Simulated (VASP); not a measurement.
# Si (P6_3/mmc) in VASP: a series of runs, part 2 of 2

VASP 6.6.1. Earlier steps stand in the parts before.

## 3. Single point, PBE

Input file INCAR:

```
SYSTEM = Si
PREC = Accurate
ENCUT = 520
EDIFF = 1E-7
ISMEAR = 0
SIGMA = 0.1
LREAL = .FALSE.
LASPH = .TRUE.
NELM = 80
ALGO = Normal
ISIF = 2
LWAVE = .FALSE.
LCHARG = .FALSE.
GGA = PE
NBANDS = 11
```

Input file KPOINTS:

```
Automatic mesh
0
G
  20 20 10
  0 0 0
```

Input file POSCAR:

```
Si
1.0
    2.6873391558      0.0000000000      0.0000000000
   -1.3436695779      2.3273039775      0.0000000000
    0.0000000000      0.0000000000      4.5915455840
Si
2
Direct
    0.3333333333      0.6666666667      0.2500000000
    0.6666666667      0.3333333333      0.7500000000
```

Potentials or basis: VASP PAW PBE potentials, release 64 (Si).

Started as:

```bash
> cat potpaw_PBE.64/Si/POTCAR > POTCAR
> mpirun -np 1 vasp_std > vasp.out
```

OUTCAR:

```text
SYSTEM = Si
   PREC = Accurate
   ENCUT = 520
   EDIFF = 1E-7
   ISMEAR = 0
   LREAL = .FALSE.
   LASPH = .TRUE.
   NELM = 80
   ISIF = 2
   GGA = PE

 ion  position               nearest neighbor table
   1  0.333  0.667  0.250-   2 2.77   2 2.77   2 2.77   2 2.77   2 2.77   2 2.77
   2  0.667  0.333  0.750-   1 2.77   1 2.77   1 2.77   1 2.77   1 2.77   1 2.77

  LATTYP: Found a hexagonal cell.
 ALAT       =     2.6873391558
 C/A-ratio  =     1.7085843348

  Lattice vectors:

 A1 = (   2.6873391558,   0.0000000000,   0.0000000000)
 A2 = (  -1.3436695779,   2.3273039775,   0.0000000000)
 A3 = (   0.0000000000,   0.0000000000,   4.5915455840)

Analysis of symmetry for initial positions (statically):
=====================================================================
 Subroutine PRICEL returns:
 Original cell was already a primitive cell.

 Routine SETGRP: Setting up the symmetry group for a
 hexagonal supercell.

 Subroutine GETGRP returns: Found 24 space group operations
 (whereof 12 operations were pure point group operations)
 out of a pool of 24 trial point group operations.

The static configuration has the point symmetry D_3d.
 The point group associated with its full space group is D_6h.

Analysis of symmetry for dynamics (positions and initial velocities):
=====================================================================
 Subroutine PRICEL returns:
 Original cell was already a primitive cell.

 Routine SETGRP: Setting up the symmetry group for a
 hexagonal supercell.

 Subroutine GETGRP returns: Found 24 space group operations
 (whereof 12 operations were pure point group operations)
 out of a pool of 24 trial point group operations.

The dynamic configuration has the point symmetry D_3d.
 The point group associated with its full space group is D_6h.

 Subroutine INISYM returns: Found 24 space group operations
 (whereof 12 operations are pure point group operations),
 and found     1 'primitive' translations
[... 120 lines left out ...]
   GGA     = PE    functional components
   LHFCALC =     F    Hartree Fock is set to
   AEXX    =    0.0000 exact exchange contribution
   IVDW    =     0    specifies the selected vdW correction
   LEPSILON=     F    determine dielectric tensor
   LRPA    =     F    only Hartree local field effects (RPA)
 non-spin polarized calculation
 Gauss-broadening in eV      SIGMA  =   0.10
  energy-cutoff  :      520.00
  volume of cell :       28.72
 maximum number of plane-waves:       791
 NGX is ok and might be reduce to    20
   NGX =  9   NGY =  9   NGZ = 17

 number of electron       8.0000000 magnetization

 Free energy of the ion-electron system (eV)
  ---------------------------------------------------
  ext. energy  EPLUGINS =         0.00000000
  ---------------------------------------------------
  free energy    TOTEN  =        -9.83472702 eV

  energy without entropy =       -9.83056025  energy(sigma->0) =       -9.83264364

 E-fermi :  10.2706     XC(G=0): -11.2250

 val. band max:       10.2582292612   @ k =   0.2500   0.1500   0.4000
 cond. band min:      10.2759924051   @ k =   0.5000   0.0000   0.0000
 fundamental gap:      0.0177631439
 Fermi energy:        10.2705740066

 k-point     1 :       0.0000    0.0000    0.0000
  band No.  band energies     occupation
      1      -4.2588      2.00000
      2       1.9999      2.00000
      3       3.0866      2.00000
      4      19.2286      0.00000
      5      19.2286      0.00000
      6      20.4772      0.00000
      7      20.5234      0.00000
      8      20.5234      0.00000
      9      21.0222      0.00000
     10      23.5880      0.00000
     11      24.1497      0.00000
[... 309 lines left out ...]
 k-point    24 :       0.2500    0.1000    0.0000
  band No.  band energies     occupation
      1      -1.6589      2.00000
      2       4.5531      2.00000
      3       5.5488      2.00000
      4       8.7068      2.00000
      5      12.4220      0.00000
      6      14.4738      0.00000
      7      15.5743      0.00000
      8      17.7887      0.00000
      9      19.9267      0.00000
     10      19.9918      0.00000
     11      23.4713      0.00000

 [... further k-points ...]

------------------------ aborting loop because EDIFF is reached ----------------------------------------

  FORCE on cell =-STRESS in cart. coord.  units (eV):
  Direction    XX          YY          ZZ          XY          YZ          ZX
  --------------------------------------------------------------------------------------
  -------------------------------------------------------------------------------------
  Total       -0.0010786     -0.0010786     -0.0109363      0.0000000      0.0000000      0.0000000
  in kB       -0.0601783     -0.0601783     -0.6101664      0.0000000      0.0000000      0.0000000
  external PRESSURE =      -0.2435077 kB  Pullay stress =       0.0000000 kB

 VOLUME and BASIS-vectors are now :
 -----------------------------------------------------------------------------
  energy-cutoff  :      520.00
  volume of cell :       28.72
      direct lattice vectors                 reciprocal lattice vectors
     2.687339156  0.000000000  0.000000000     0.372115294  0.214840865  0.000000000
    -1.343669578  2.327303978  0.000000000     0.000000000  0.429681730  0.000000000
     0.000000000  0.000000000  4.591545584     0.000000000  0.000000000  0.217791587

 POSITION                                       TOTAL-FORCE (eV/Angst)
 -----------------------------------------------------------------------------------
     -0.00000      1.55154      1.14789         0.000000     -0.000000      0.000000
      1.34367      0.77577      3.44366        -0.000000      0.000000      0.000000
 -----------------------------------------------------------------------------------
    total drift:                               -0.000000      0.000000     -0.000000

  FREE ENERGIE OF THE ION-ELECTRON SYSTEM (eV)
  ---------------------------------------------------
  free  energy   TOTEN  =        -9.8347270182 eV

  energy  without entropy=       -9.8305602537  energy(sigma->0) =       -9.83264364
```

OSZICAR:

```text
N       E                     dE             d eps       ncg     rms          rms(c)
DAV:   1     0.527247429336E+01    0.52725E+01   -0.34521E+03  5824   0.612E+02
DAV:   2    -0.946868099401E+01   -0.14741E+02   -0.14051E+02  7609   0.829E+01
DAV:   3    -0.987393502554E+01   -0.40525E+00   -0.39725E+00  7564   0.111E+01
DAV:   4    -0.987546580941E+01   -0.15308E-02   -0.15306E-02  7042   0.863E-01
DAV:   5    -0.987547159890E+01   -0.57895E-05   -0.57886E-05  7350   0.488E-02    0.383E+00
DAV:   6    -0.984946484870E+01    0.26007E-01   -0.77298E-03  6626   0.416E-01    0.212E+00
DAV:   7    -0.983482344922E+01    0.14641E-01   -0.14802E-02  6390   0.571E-01    0.149E-01
DAV:   8    -0.983472827658E+01    0.95173E-04   -0.19509E-04  8307   0.964E-02    0.177E-02
DAV:   9    -0.983472865522E+01   -0.37864E-06   -0.23325E-06  6900   0.903E-03    0.290E-03
DAV:  10    -0.983472726758E+01    0.13876E-05   -0.11373E-07  6370   0.181E-03    0.205E-03
DAV:  11    -0.983472702635E+01    0.24123E-06   -0.82123E-09  4113   0.609E-04    0.217E-04
DAV:  12    -0.983472701822E+01    0.81247E-08   -0.78732E-10  3915   0.202E-04
   1 F= -.98347270E+01 E0= -.98326436E+01  d E =-.416676E-02
```

Run time: 88 s. Hardware: 1 thread of Intel Xeon 8259CL, shared host; peak memory 0.19 GiB.

Results:

```
Free energy            : -9.8347 eV
Pressure               : 0.0 GPa
Band gap on the k mesh : zero (band 4 reaches 19.23 eV, above the bottom of band 5 at 6.63 eV)
```

Levels at points of the mesh, in eV from the Fermi level:
```tsv
k point	band 2	band 3	band 4	band 5	band 6	band 7
(0.00, 0.00, 0.00)	-8.27	-7.18	8.96	8.96	10.21	10.25
(0.50, 0.00, 0.00)	-7.62	-2.00	-1.62	-1.57	0.01	3.78
(0.00, 0.00, 0.50)	-12.82	0.44	0.44	10.24	10.24	10.24
(0.50, 0.00, 0.50)	-6.54	-5.97	-5.97	5.25	5.25	5.56
```

## 4. Relaxation of cell and atoms, PBE

This run uses another cell than the first one, of 15.36 Å³/atom, 1.068 times its volume.

Input file INCAR:

```
  ALGO = Normal
  EDIFF = 1E-7
  EDIFFG = -0.02
  ENCUT = 600
  GGA = PE
  IBRION = 2
  ISIF = 3
  ISMEAR = 0
  LASPH = T
  LCHARG = F
  LREAL = F
  LWAVE = F
  NELM = 100
  NSW = 80
  PREC = Accurate
  SIGMA = 0.1
```

Input file KPOINTS:

```
k-points
0
Gamma
  19 19 10
```

Input file POSCAR:

```
Si
1.0
    2.7900000000      0.0000000000      0.0000000000
   -1.3950000000      2.4162108766      0.0000000000
    0.0000000000      0.0000000000      4.5560700000
Si
2
Direct
    0.3333333333      0.6666666667      0.2500000000
    0.6666666667      0.3333333333      0.7500000000
```

Started as:

```bash
> cat potpaw_PBE.64/Si/POTCAR > POTCAR
> mpirun -np 1 vasp_std > vasp.out
```

It took 4 min on 1 thread of Intel Xeon 8259CL, shared host; peak memory 0.19 GiB.

Results (log left out):

```
Free energy                            : -9.8359 eV
Relaxed volume                         : 14.35 Å³/atom
Relaxed cell                           : a = 2.698 Å, b = 2.698 Å, c = 4.552 Å, α = 90.00°, β = 90.00°, γ = 120.00°
Space group after relaxing (to 0.05 Å) : P6_3/mmc (No. 194)
Energy gained by relaxing              : 20.2 meV/atom
Ionic steps                            : 6
Pressure after relaxing                : 0.2 GPa
Band gap on the k mesh                 : zero (band 4 reaches 19.08 eV, above the bottom of band 5 at 6.97 eV)
```

The path:
```csv
step,energy change (eV),largest force (eV/Å),pressure (GPa),volume (Å³)
1,0.0000,0.0000,-5.02,30.71
2,-0.0375,0.0000,0.32,28.62
3,-0.0375,0.0000,0.30,28.63
4,-0.0397,0.0000,0.25,28.67
5,-0.0403,0.0000,0.19,28.69
6,-0.0403,0.0000,0.16,28.70
```

Final structure:
```yaml
crystal:
  lattice:
    - [2.69810, 0.00000, 0.00000]
    - [-1.34905, 2.33662, 0.00000]
    - [0.00000, 0.00000, 4.55182]
  atoms:
    - { symbol: Si, position: [0.33333, 0.66667, 0.25000] }
    - { symbol: Si, position: [0.66667, 0.33333, 0.75000] }
```

Levels at points of the mesh, in eV from the Fermi level:
```tsv
k point	band 1	band 2	band 3	band 4	band 5	band 6	band 7	band 8
(0.00, 0.00, 0.00)	-14.50	-8.06	-7.11	8.78	8.78	10.12	10.12	10.60
(0.00, 0.00, 0.50)	-12.76	-12.76	0.71	0.71	10.09	10.09	10.09	10.09
```

## 5. Relaxation of cell and atoms, PBE

Input file INCAR:

```
SYSTEM = Si
PREC = Accurate ; ENCUT = 600
EDIFF = 1E-6 ; ISMEAR = 0
SIGMA = 0.1 ; LREAL = .False.
LASPH = .True. ; NELM = 80
ALGO = Normal ; ISIF = 3
LWAVE = .False. ; LCHARG = .False.
GGA = PE ; IBRION = 2
NSW = 80 ; EDIFFG = -0.02
```

Input file KPOINTS:

```
regular mesh
0
Gamma
  20 20 10
  0 0 0
```

Input file POSCAR:

```
Si
1.0
    2.7005143356      0.0000000000      0.0000000000
   -1.3502571678      2.3387140179      0.0000000000
    0.0000000000      0.0000000000      4.5545459476
Si
2
Direct
    0.3333333333      0.6666666667      0.2500000000
    0.6666666667      0.3333333333      0.7500000000
```

Started as:

```bash
> cat potpaw_PBE.64/Si/POTCAR > POTCAR
> mpirun -np 1 vasp_std > vasp.out
```

It took 3.3 min on 1 thread of Intel Xeon 8259CL, shared host; peak memory 0.19 GiB.

It converged, with:

| Quantity | Value |
| --- | --- |
| Free energy | -9.8348 eV |
| Relaxed volume | 14.36 Å³/atom |
| Relaxed cell | a = 2.688 Å, b = 2.688 Å, c = 4.590 Å, α = 90.00°, β = 90.00°, γ = 120.00° |
| Space group after relaxing (to 0.05 Å) | P6_3/mmc (No. 194) |
| Energy gained by relaxing | 0.6 meV/atom |
| Ionic steps | 6 |
| Pressure after relaxing | 0.0 GPa |
| Band gap on the k mesh | zero (band 4 reaches 19.21 eV, above the bottom of band 5 at 6.62 eV) |

Step by step:
```csv
step,energy change (eV),largest force (eV/Å),pressure (GPa),volume (Å³)
1,0.0000,0.0000,-0.21,28.77
2,-0.0006,0.0000,0.02,28.69
3,-0.0010,0.0000,0.38,28.57
4,-0.0011,0.0000,0.10,28.69
5,-0.0011,0.0000,0.19,28.65
6,-0.0012,0.0000,-0.04,28.73
```

Final structure:
```xyz
2
Lattice="2.6882 0.0000 0.0000 -1.3441 2.3280 0.0000 0.0000 0.0000 4.5902" Properties=species:S:1:pos:R:3 pbc="T T T"
Si    0.0000    1.5520    1.1475
Si    1.3441    0.7760    3.4426
```

Levels at points of the mesh, in eV from the Fermi level:
| k point | band 1 | band 2 | band 3 | band 4 | band 5 | band 6 | band 7 | band 8 |
| --- | --- | --- | --- | --- | --- | --- | --- | --- |
| (0.00, 0.00, 0.00) | -14.53 | -8.26 | -7.18 | 8.94 | 8.94 | 10.22 | 10.24 | 10.24 |
| (0.50, 0.00, 0.00) | -8.21 | -7.62 | -1.99 | -1.62 | -1.57 | 0.01 | 3.77 | 5.94 |
| (0.00, 0.00, 0.50) | -12.81 | -12.81 | 0.45 | 0.45 | 10.23 | 10.23 | 10.23 | 10.23 |
| (0.50, 0.00, 0.50) | -6.54 | -6.54 | -5.97 | -5.97 | 5.24 | 5.24 | 5.56 | 5.56 |

## 6. Summary

```tsv
task	cell	k mesh	cutoff (eV)	gap on the mesh (eV)	pressure (GPa)	relaxed volume (Å³/atom)
single point	a = 2.701, b = 2.701, c = 4.555 Å, angles 90.0, 90.0, 120.0°, 2 atoms	19 × 19 × 10	520	none	-0.1	-
single point	a = 2.687, b = 2.687, c = 4.592 Å, angles 90.0, 90.0, 120.0°, 2 atoms	20 × 20 × 10	520	none	0.0	-
relaxation of cell and atoms	relaxed from a = 2.790, b = 2.790, c = 4.556 Å, angles 90.0, 90.0, 120.0°, 2 atoms	19 × 19 × 10	600	none	0.2	14.35
relaxation of cell and atoms	relaxed from a = 2.701, b = 2.701, c = 4.555 Å, angles 90.0, 90.0, 120.0°, 2 atoms	20 × 20 × 10	600	none	0.0	14.36
```

Alike in all rows: level PBE; potentials or basis VASP PAW PBE potentials, release 64 (Si); no spin polarisation; smearing gaussian 0.1 eV.

Absolute energies hang on the potentials; compare differences alone.
